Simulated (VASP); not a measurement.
Be2B in VASP: the effect of target pressure

The system is Be2B.

```
Be B
1.0
     3.58506    0.00000    0.00000
     0.00000    3.58506    0.00000
     0.00000    0.00000    2.63795
Be B
2 1
Direct
  0.00000 0.50000 0.50000
  0.50000 0.00000 0.50000
  0.50000 0.50000 0.50000
```

The cell was built by a generator and needn't be a form met in nature.

Alike in all runs:

| Property | Result |
| --- | --- |
| Program | VASP 6.6.1 |
| Task | relaxation of cell and atoms |
| Functional | PBE |
| Potentials or basis | VASP PAW PBE potentials, release 64 (Be, B) |
| Cutoff | 600 eV |
| k mesh | 8 × 8 × 10 |
| Occupations | fermi-dirac, width 0.05 eV |
| Spin | no spin polarisation |

Each run relaxes the cell or the atoms first.

```csv
target pressure,target pressure,relaxed volume (Å³/atom)
2 GPa,2 GPa,11.04
5 GPa,5 GPa,10.53
10 GPa,10 GPa,9.93
20 GPa,20 GPa,?
30 GPa,30 GPa,8.28
```

Problem. What does the run with target pressure 20 GPa give?

Solution. Relaxed volume 8.85 Å³/atom.

Worked out: In Murnaghan's law V^(-B') rises as a straight line in P. The other rows fit best with B' = 2.8, V0 = 11.41 Å³/atom and B0 = 58 GPa, which gives 8.96 Å³/atom at 20 GPa, against the run's 8.85.

Caveats: the cell is relaxed towards a set pressure, so the enthalpy falls and the energy may rise; the volume moved by over 15 % at a fixed basis, so the end points are rough (some runs).

Cost: 5 timed runs behind this (PBE cell relaxation; inputs of 3 atoms) took 51 s to 2.1 min of wall time each (median 82 s), on one MPI rank of AMD EPYC 7R43 (Zen 3). Launch command: `mpirun -np 1 vasp_std > vasp.out`. The hosts were shared, so the times are rough.
